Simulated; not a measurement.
input.yaml

```yaml
crystal:
  lattice:
    - [0.0, 3.0023350781, 3.0023350781]
    - [3.0023350781, 0.0, 3.0023350781]
    - [3.0023350781, 3.0023350781, 0.0]
  atoms:
    - { symbol: Ta, position: [0.125, 0.125, 0.125] }
    - { symbol: Ta, position: [0.875, 0.875, 0.875] }
hamiltonian:
  xc: pbesol
  pseudopotentials:
    kind: paw
    paw:
      Ta: "pseudopotentials/Ta.paw"
basis:
  ecutwfc: 420
  fft_grid_basis: typed
kpoints:
  mp_grid: { grid: [15, 15, 15], shift: [0, 0, 0] }
magnetization:
  spin_polarized: false
scf:
  occupations: { method: fermi_dirac, width: 0.1 }
```

and its output:

```
Warning: the record states the generating functional pbe (its physics header spells it `PBE`), which answers neither for hamiltonian.xc's functional nor for the pbesol family's — results may be inconsistent (PPs are generated against a specific XC)
Engine: dft, aarch64-unknown-linux-gnu
Pseudopotentials: kind: paw
Pseudopotential: Ta, paw, valence charge 13, recommended cutoff 420 eV (normal) 
Functional definition: PBEsol
  exchange = pbesol_x
  correlation = pbesol_c
Crystal: 2 atoms, lattice volume = 54.126 Å³
Basis set: ecut = 420 eV, 1067 PW (Γ)
Bands: 17, of which v1, the nominal top of the filled ones, is band 13 counted from 1 (12 counted from 0)
Symmetry: 48 space group operations
Space group: Fd-3m (ITA 227), of the structure as read, at distance tolerance 3.8e-5 Å
k-points: 120 of 3375
Non-local potential: Ta, projectors of the file, l = 0: 3, l = 1: 2, l = 2: 2, l = 3: 1
PAW form: soft (Blöchl's): semilocal exchange-correlation on the pseudo side does not see the compensation charge
PAW frozen core: Ta, regenerated for the run's functional, and the local potential with it (the file was generated under x = pbe(κ = 0.804, μ = 0.2195149727645171), c = pbe(β = 0.06672455060314922))
PAW one-centre angular grid: Ta, 590 points (default); XC on 64 Gauss nodes
Initial density: superposition of atomic densities (neutral atoms: chi_scale 0, normalization atom), corrected by the library's trained network
Initial wavefunctions: pseudopotential atomic-orbital guess
Functional: x = pbesol(κ = 0.804, μ = 0.12345679012345678), c = pbesol(β = 0.046)
SCF iter   1: F=—  HF=-19606.983804 eV  |F-HF|=—  |Δ(HF+E_count)|=         —  Δρ=7.83e-3  dr2=3.41e-2  ethr=1.77e-3  ⟨swp⟩=5.0  Hψ=10075  notcnv=0
SCF iter   2: F=—  HF=-19606.978181 eV  |F-HF|=—  |Δ(HF+E_count)|=   5.62e-3  Δρ=4.17e-3  dr2=1.07e-2  ethr=1.31e-4  ⟨swp⟩=1.0  Hψ=3002  notcnv=0
SCF iter   3: F=—  HF=-19606.976032 eV  |F-HF|=—  |Δ(HF+E_count)|=   2.15e-3  Δρ=6.01e-4  dr2=3.04e-4  ethr=4.13e-5  ⟨swp⟩=2.0  Hψ=2608  notcnv=0
SCF iter   4: F=—  HF=-19606.976037 eV  |F-HF|=—  |Δ(HF+E_count)|=   5.24e-6  Δρ=1.81e-4  dr2=1.68e-5  ethr=1.17e-6  ⟨swp⟩=2.1  Hψ=2517  notcnv=0
SCF iter   5: F=—  HF=-19606.976043 eV  |F-HF|=—  |Δ(HF+E_count)|=   6.38e-6  Δρ=2.62e-5  dr2=3.07e-7  ethr=6.47e-8  ⟨swp⟩=1.3  Hψ=2146  notcnv=0
SCF iter   6: F=-19606.976043 eV  HF=-19606.976043 eV  |F-HF|=9.53e-10  |Δ(HF+E_count)|=   1.22e-7  Δρ=3.18e-6  dr2=3.70e-9  ethr=3.85e-10  ⟨swp⟩=2.6  Hψ=4244  notcnv=0
SCF 1 converged in 6 iterations: F = -19606.976043 eV  dr2 = 3.70e-9
SCF converged after 6 iterations
Free energy (F): -19606.976043 eV
Harris-Foulkes:  -19606.976043 eV  (|F-HF|=9.53e-10)
Internal energy: -19606.848544 eV  (E = F + TS)
E sigma→0 (E₀):  -19606.912294 eV
Entropy (-TS):   -0.127499 eV (-63.749 meV/atom)
Fermi energy:    10.885926 eV
--- Per-component energies (eV) ---
  E_band       = -402.809099
  E_kinetic    = 727.985625
  E_local      = -1896.567718  (includes V_loc(G=0)·N_el)
  E_nonlocal   = 40.583730
  E_hartree    = 677.863400
  E_xc         = -428.821742
  E_vxc        = -401.026072  (∫ρ·V_xc dr)
  E_paw        = -16545.187177  (= ΣΔE_a)
  E_vpaw       = -229.512315  (= ΣTr[D̂ρ^β])
  E_aug_tail   = 0.000279  (compensation charges beyond the density's cutoff)
  E_ewald      = -2183.132234
  E_core_change = 0.427293  (= ΣΔE_core)
  E_smearing   = -0.127499  (= −TS)
  E_closure    = 0.000000  (closes the sum)
  Σ components = -19606.976043   (vs F -19606.976043, Δ=0.00e0)
```

Run time: the run behind this (2 atoms in its input) needed 1.8 s on 2 threads (processor not recorded). The program was a development build.
